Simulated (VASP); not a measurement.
Crystal: GaF.

```
Ga F
1.0
     0.00000    2.57696    2.57696
     2.57696    0.00000    2.57696
     2.57696    2.57696    0.00000
Ga F
1 1
Direct
  0.25000 0.25000 0.25000
  0.00000 0.00000 0.00000
```

The cell was built by a generator and needn't be a form met in nature.

Program: VASP 6.6.1. Alike in all runs: task band structure; no spin polarisation; cell as given; cutoff (eV) 520; smearing fermi-dirac 0.05 eV.

Q: Order these runs on this cell by their pressure, lowest first.
A. level TPSS; potentials or basis VASP PAW PBE potentials, release 64 (Ga_d, F); k mesh 9 × 9 × 9; mesh quality not flagged
B. level B3LYP; potentials or basis VASP PAW PBE potentials, release 64 (Ga_d, F); k mesh 5 × 5 × 5; grid for exact exchange (PRECFOCK) Fast; exchange at q = 0 truncated; mesh quality coarse
C. level LDA; potentials or basis VASP PAW LDA potentials, release 64 (Ga_d, F); k mesh 9 × 9 × 9; mesh quality not flagged
D. level PBE0; potentials or basis VASP PAW PBE potentials, release 64 (Ga_d, F); k mesh 5 × 5 × 5; grid for exact exchange (PRECFOCK) Fast; exchange at q = 0 truncated; mesh quality coarse

A: C (8.4 GPa), A (12.3 GPa), D (14.4 GPa), B (16.9 GPa).

Caveats: some runs use coarse meshes; the PAW data sets were made with another functional, which shifts forces and pressure a little (some runs); so large a pressure means that the cell lies far from this level's equilibrium, or that cutoff or potentials fall short (some runs); the potentials were made for another functional, which shifts forces and pressure (some runs).

Not every run made on this cell is shown here.

Wall time of the runs with 2 atoms in the input: LDA band structure, 20 s; TPSS band structure, 2.3 min; B3LYP band structure, 23 min; PBE0 band structure, 26 min. They ran on one MPI rank of Intel Xeon 6975P-C (Granite Rapids) or Intel Xeon Platinum 8488C (Sapphire Rapids). Launch command: `mpirun -np 1 vasp_std > vasp.out`. This isn't a like-for-like benchmark. The hosts were shared, so the times are rough.
